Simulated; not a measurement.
An input:

```yaml
crystal:
  lattice:
    - [-1.6066240767, 1.6066240767, 1.6066240767]
    - [1.6066240767, -1.6066240767, 1.6066240767]
    - [1.6066240767, 1.6066240767, -1.6066240767]
  atoms:
    - { symbol: Au, position: [0.0, 0.0, 0.0] }
hamiltonian:
  xc: lda
  pseudopotentials:
    kind: paw_fr
    paw:
      Au: "pseudopotentials/Au.paw"
basis:
  ecutwfc: 420
  fft_grid_basis: typed
kpoints:
  mp_grid: { grid: [14, 14, 14], shift: [0, 0, 0] }
magnetization:
  noncollinear: true
  spin_orbit: true
scf:
  occupations: { method: fermi_dirac, width: 0.1 }
```

Output

```
Warning: the record states the generating functional pbe (its physics header spells it `PBE`), which answers neither for hamiltonian.xc's functional nor for the lda family's — results may be inconsistent (PPs are generated against a specific XC)
Engine: dft, aarch64-unknown-linux-gnu
Pseudopotentials: kind: paw_fr
Pseudopotential: Au, paw_fr, valence charge 19, recommended cutoff 420 eV (normal) 
Functional definition: SPW92
  exchange = slater_x
  correlation = pw_c
non-collinear run that drives no moment, with spin-orbit: no starting moment large enough to seed its density (crystal.atoms[].spin), no starting occupations that ask for one, no magnetisation constraint and no magnetic field, so the semilocal B_xc is pinned to zero
Crystal: 1 atoms, lattice volume = 16.588 Å³
Basis set: ecut = 420 eV, 321 PW (Γ)
Bands: 28, of which v1, the nominal top of the filled ones, is band 19 counted from 1 (18 counted from 0)
Symmetry: 48 space group operations + 48 with time reversal
Magnetic group: BNS 229.141 (UNI 1643), of the structure as read, at distance tolerance 2.6e-5 Å
k-points: 104 of 2744
Projection manifold: j_resolved (fully-relativistic pseudo-atomic orbitals)
Non-local potential: Au, projectors of the file, l = 0: 3, l = 1: 4, l = 2: 4, l = 3: 2
PAW form: soft (Blöchl's): semilocal exchange-correlation on the pseudo side does not see the compensation charge
PAW frozen core: Au, regenerated for the run's functional, and the local potential with it (the file was generated under x = pbe(κ = 0.804, μ = 0.2195149727645171), c = pbe(β = 0.06672455060314922))
PAW one-centre angular grid: Au, 590 points (default); XC on 64 Gauss nodes
Initial density: superposition of atomic densities (chi_scale 0.1, normalization cell)
Initial wavefunctions: pseudopotential atomic-orbital guess
Functional: x = slater, c = lda
SCF iter   1: F=—  HF=-12901.362319 eV  |F-HF|=—  |Δ(HF+E_count)|=         —  Δρ=8.25e-2  dr2=1.18e0  dr2_m=0.00e0 (ungated)  ethr=3.10e-3  |M|=0.00e0 ∫|m|=0.00e0 μB  |m|>n=0.0e0 m-floor=0.0e0 τ_xc=0.0e0  β_m=0.30  ⟨swp⟩=6.7  Hψ=6832  notcnv=0  defer=52
SCF iter   2: F=—  HF=-12901.015871 eV  |F-HF|=—  |Δ(HF+E_count)|=   3.46e-1  Δρ=3.05e-2  dr2=1.20e-1  dr2_m=0.00e0 (ungated)  ethr=3.10e-3  |M|=0.00e0 ∫|m|=0.00e0 μB  |m|>n=0.0e0 m-floor=0.0e0 τ_xc=0.0e0  β_m=0.36  ⟨swp⟩=2.5  Hψ=2666  notcnv=0  defer=284
SCF iter   3: F=—  HF=-12900.976526 eV  |F-HF|=—  |Δ(HF+E_count)|=   3.93e-2  Δρ=1.21e-2  dr2=8.60e-3  dr2_m=0.00e0 (ungated)  ethr=6.34e-4  |M|=0.00e0 ∫|m|=0.00e0 μB  |m|>n=0.0e0 m-floor=0.0e0 τ_xc=0.0e0  β_m=0.58  ⟨swp⟩=2.2  Hψ=2173  notcnv=0  defer=284
SCF iter   4: F=—  HF=-12900.971677 eV  |F-HF|=—  |Δ(HF+E_count)|=   4.85e-3  Δρ=5.72e-4  dr2=1.57e-5  dr2_m=0.00e0 (ungated)  ethr=4.53e-5  |M|=0.00e0 ∫|m|=0.00e0 μB  |m|>n=0.0e0 m-floor=0.0e0 τ_xc=0.0e0  β_m=0.79  ⟨swp⟩=2.8  Hψ=2331  notcnv=0  defer=284
SCF iter   5: F=—  HF=-12900.971673 eV  |F-HF|=—  |Δ(HF+E_count)|=   3.53e-6  Δρ=9.86e-5  dr2=4.18e-7  dr2_m=0.00e0 (ungated)  ethr=8.24e-8  |M|=0.00e0 ∫|m|=0.00e0 μB  |m|>n=0.0e0 m-floor=0.0e0 τ_xc=0.0e0  β_m=0.88  ⟨swp⟩=2.0  Hψ=2299  notcnv=0  defer=284
SCF iter   6: F=-12900.971673 eV  HF=-12900.971673 eV  |F-HF|=5.05e-9  |Δ(HF+E_count)|=   1.10e-7  Δρ=1.16e-5  dr2=1.07e-8  dr2_m=0.00e0 (ungated)  ethr=5.26e-10  |M|=0.00e0 ∫|m|=0.00e0 μB  |m|>n=0.0e0 m-floor=0.0e0 τ_xc=0.0e0  ⟨swp⟩=2.0  Hψ=2861  notcnv=0
SCF 1 converged in 6 iterations: F = -12900.971673 eV  dr2 = 1.07e-8
SCF converged after 6 iterations
Magnetization: |M| = 0.0000 μB,  M = (+0.0000, +0.0000, +0.0000) μB
Absolute magnetization: 0.0000 μB (∫|m|)
  site 0: m = (+0.0000, +0.0000, +0.0000) μB, |m| = 0.0000 μB  (R = 1.15 Å)
Free energy (F): -12900.971673 eV
Harris-Foulkes:  -12900.971673 eV  (|F-HF|=5.05e-9)
Internal energy: -12900.964047 eV  (E = F + TS)
E sigma→0 (E₀):  -12900.967860 eV
Entropy (-TS):   -0.007626 eV (-7.626 meV/atom)
Fermi energy:    21.105919 eV
--- Per-component energies (eV) ---
  E_band       = -209.419085
  E_kinetic    = 605.366859
  E_local      = -1661.657092  (includes V_loc(G=0)·N_el)
  E_nonlocal   = 67.704122
  E_hartree    = 707.974294
  E_xc         = -227.414411
  E_vxc        = -275.932842  (∫ρ·V_xc dr)
  E_paw        = -9449.763185  (= ΣΔE_a)
  E_vpaw       = -360.845091  (= ΣTr[D̂ρ^β])
  E_aug_tail   = 0.001197  (compensation charges beyond the density's cutoff)
  E_ewald      = -2943.707505
  E_core_change = 0.531673  (= ΣΔE_core)
  E_smearing   = -0.007626  (= −TS)
  E_closure    = 0.000000  (closes the sum)
  Σ components = -12900.971673   (vs F -12900.971673, Δ=0.00e0)
```

Run time: the run behind this took 2.1 s on 2 threads (processor not recorded). The program was a development build.
